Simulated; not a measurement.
**Polymorphs of AlAuC4N4**

These are results of an electronic-structure code, DFT PBE, scalar-relativistic, plane waves, PAW, not measurements. All cells share a 420 eV cutoff and Γ-centred k meshes spaced at most about 0.3 Å⁻¹ (2π included). No spin polarisation.

The zero of energy is the elements' standard structures at the same level (N₂ as a molecule); no fitted shifts are applied.

These are static total energies at zero pressure. The comparison covers the computed candidates alone. Weakly bound directions are ill-defined at this level, which has no dispersion term (C2/m), and this can change margins and order among such cells. Spin–orbit coupling, which can matter for Au, is left out. Kohn–Sham gaps at this level usually fall short of measured ones. The reference form of C is held partly by dispersion forces, which this level lacks.

Invented guesses were relaxed alike, and ends that match in structure were merged. ΔE counts from the first row. Coordination counts N atoms around Al, Au and C (those within 1.25 times the shortest such distance or 1.15 times the sum of covalent radii, 1.27 where that leaves under three; a plus sign parts nearer from farther groups; the shortest distance is added where it exceeds 1.18 times the sum of covalent radii). The ends were matched against large subsets of the Crystallography Open Database and the Materials Project, so a missing match doesn't prove that a structure is unreported.

```tsv
#	reached from	type and space group	atoms	Å³/atom	coordination	ΔE (meV/atom)	gap on mesh (eV)	in databases
1	two interpenetrating cyanide-bridged diamond nets	P-43m (No. 215)	10	20.4	Al 4, Au 4 from 3.3 Å, C 1	0	4.10	no match
2	stacked square cyanide-bridged sheets	C2/m (No. 12)	10	20.8	Al 4, Au 2+2 from 3.1 Å, C 1	7	3.56	no match
3	two interpenetrating cyanide-bridged diamond nets	P-43m (No. 215)	10	23.2	Al 4 from 3.1 Å, Au 4, C 1	250	3.48	no match
```

The lowest: Space group P-43m (No. 215), cubic, a = 5.890 Å. Al is surrounded by 4 N at 1.84 Å; C is surrounded by 1 N at 1.17 Å and 1 Au at 2.08 Å; Au is surrounded by 4 C at 2.08 Å; around N lie 1 C at 1.17 Å and 1 Al at 1.84 Å. Its energy over the elements is +0.169 eV/atom. It can't be a ground state, since the elements alone are lower. An observed structure of this formula, if there is one, may be missing.

```
Al C Au N
1.0
     5.88964    0.00000    0.00000
     0.00000    5.88964    0.00000
     0.00000    0.00000    5.88964
Al C Au N
1 4 1 4
Direct
  0.50000 0.50000 0.50000
  0.20430 0.20430 0.20430
  0.20430 0.79570 0.79570
  0.79570 0.20430 0.79570
  0.79570 0.79570 0.20430
  0.00000 0.00000 0.00000
  0.31938 0.31938 0.31938
  0.31938 0.68062 0.68062
  0.68062 0.31938 0.68062
  0.68062 0.68062 0.31938
```

The second: Space group C2/m (No. 12), monoclinic, a = 9.609 Å, b = 10.175 Å, c = 4.275 Å, β = 94.4°. Al is surrounded by 4 N at 1.95–2.03 Å and 2 C at 2.12 Å; C on a site of symmetry m is surrounded by 1 N at 1.17 Å and 1 Al at 2.12 Å; Au has 2 C at 1.97 Å; N on a site of symmetry m has 1 C at 1.17 Å and 1 Al at 2.03 Å; 2 more sites not described. The shortest distance is 1.17 Å (C–N) in the first and 1.16 Å (C–N) in the second. Cells relaxed within their symmetry can be saddle points.

```cif
data_structure
_symmetry_space_group_name_H-M 'C2/m'
_symmetry_Int_Tables_number 12
_cell_length_a 9.6086
_cell_length_b 10.1755
_cell_length_c 4.2752
_cell_angle_alpha 90.000
_cell_angle_beta 94.400
_cell_angle_gamma 90.000
_cell_volume 416.76
loop_
_atom_site_label
_atom_site_type_symbol
_atom_site_symmetry_multiplicity
_atom_site_Wyckoff_symbol
_atom_site_fract_x
_atom_site_fract_y
_atom_site_fract_z
_atom_site_occupancy
Al1 Al 2 b 0.50000 0.00000 0.00000 1
C1 C 4 i 0.36470 0.00000 0.36911 1
C2 C 4 g 0.50000 0.69359 0.00000 1
Au1 Au 2 a 0.00000 0.00000 0.00000 1
N1 N 4 i 0.35020 0.00000 0.63800 1
N2 N 4 g 0.50000 0.80804 0.00000 1
```

Some types were kept out of the candidates beforehand, so the set may lack a known form.
